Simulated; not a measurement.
Run, CsPd$_{4}$I

The input, for the program (plane waves, PAW):

```yaml
crystal:
  lattice:
    - [3.089221, 5.317964, -0.01811]
    - [-3.16658, 5.362627, -0.109404]
    - [0.076286, -0.061517, 5.07989]
  atoms:
    - { symbol: Cs, position: [0.969204, 0.042454, 0.013439] }
    - { symbol: Pd, position: [0.493571, 0.526135, 0.525275] }
    - { symbol: Pd, position: [0.446839, 0.043194, 0.526075] }
    - { symbol: I, position: [0.98458, 0.495426, 0.482288] }
    - { symbol: Pd, position: [0.321465, 0.367024, 0.025992] }
    - { symbol: Pd, position: [0.687696, 0.640838, 0.007116] }
kpoints:
  mp_grid: { grid: [4, 4, 4], shift: [0.0, 0.5, 0.5] }
magnetization:
  spin_polarized: false
scf:
  occupations: { method: fermi_dirac }
  lower_state_search: "off"
  max_iter: 200
hamiltonian:
  pseudopotentials: { kind: paw }
  xc: r2scan
total_charge: -2
basis:
  ecutwfc: 500
  fft_grid_basis: typed
output:
  forces: true
  stress: true
  eigenvalues: true
  populations: true
  elf: true
  write_potential: true
  volumetric_format: npy
  dos:
    e_range: [-12, 8]
    de: 0.05
    projected: { site_lists: { Cs: [Cs], I: [I], Pd: [Pd] } }
checkpoint:
  read: saved_state
```

The saved state is an earlier solution for the same cell, perhaps on another mesh. 

Excerpt of what it printed:

```
SCF iter   1: F=-41135.6295 eV  Δρ=2.71e-3  dr2=1.35e-3  dr2_τ=2.15e-2
SCF iter   2: F=-41135.6385 eV  Δρ=5.36e-4  dr2=7.10e-4  dr2_τ=6.47e-5
SCF iter   3: F=-41135.6388 eV  Δρ=3.67e-4  dr2=2.06e-4  dr2_τ=2.34e-5
SCF iter   4: F=-41135.6389 eV  Δρ=8.07e-5  dr2=1.01e-5  dr2_τ=2.24e-6
SCF iter   5: F=-41135.6388 eV  Δρ=3.86e-5  dr2=3.07e-6  dr2_τ=3.19e-7
SCF iter   6: F=-41135.6388 eV  Δρ=8.79e-6  dr2=1.02e-7  dr2_τ=1.83e-8
SCF iter   7: F=-41135.6388 eV  Δρ=4.51e-6  dr2=3.74e-8  dr2_τ=4.10e-9
Free energy (F): -41135.6388 eV
Harris-Foulkes:  -41135.6388 eV  (|F-HF|=7.99e-9)
Internal energy: -41135.5774 eV  (E = F + TS)
E sigma→0 (E₀):  -41135.6081 eV
Entropy (-TS):   -0.0614 eV (-10.238 meV/atom)
Fermi energy:    10.2918 eV
--- Per-component energies (eV) ---
  E_band       = -1610.9855
  E_kinetic    = 2423.2059
  E_local      = -13985.2942  (includes V_loc(G=0)·N_el)
  E_nonlocal   = 822.5463
  E_hartree    = 6061.0381
  E_xc         = -935.6110
  E_vxc        = -1224.2306  (∫ρ·V_xc dr)
  E_paw        = -25031.3909  (= ΣΔE_a)
  E_vpaw       = -1854.5996  (= ΣTr[D̂ρ^β])
  E_aug_tail   = 0.0004  (compensation charges beyond the density's cutoff)
  E_vtau       = 85.3022  (kinetic-family band-sum trace: ∫τ·v_τ [+ j·A + Jᵃ·Aᵃ] dr)
  E_ewald      = -10488.3865
  E_core_change = -1.6854  (= ΣΔE_core)
  E_smearing   = -0.0614  (= −TS)
  E_deformation_potential = -29.5184  (in the stress; not in F)
--- Forces (eV/Å), atoms counted from 1 ---
  atom   1  Cs     0.3700    -0.2901    -0.1108
  atom   2  Pd    -0.0302    -0.0096     0.0734
  atom   3  Pd     0.0131     0.0683     0.0698
  atom   4  I     -0.0508     0.2181    -0.0906
  atom   5  Pd     0.1455     0.2403    -0.0067
  atom   6  Pd    -0.4476    -0.2269     0.0651
--- Stress (GPa, compression-positive) ---
       -6.9195       0.9999      -0.2350
        0.9999      -8.4728       0.4803
       -0.2350       0.4803     -10.3130
  P = ⅓ Tr σ = -8.5684 GPa (-85.684 kbar)
```

Origin: a cell with a point defect, so it need not be a known compound. Caveats: the k mesh is coarse if the cell is a metal; charged cell with a uniform background.

Run time: the run behind this (6 atoms in its input) took 40 s on 2 threads (processor not recorded). The program was a development build.
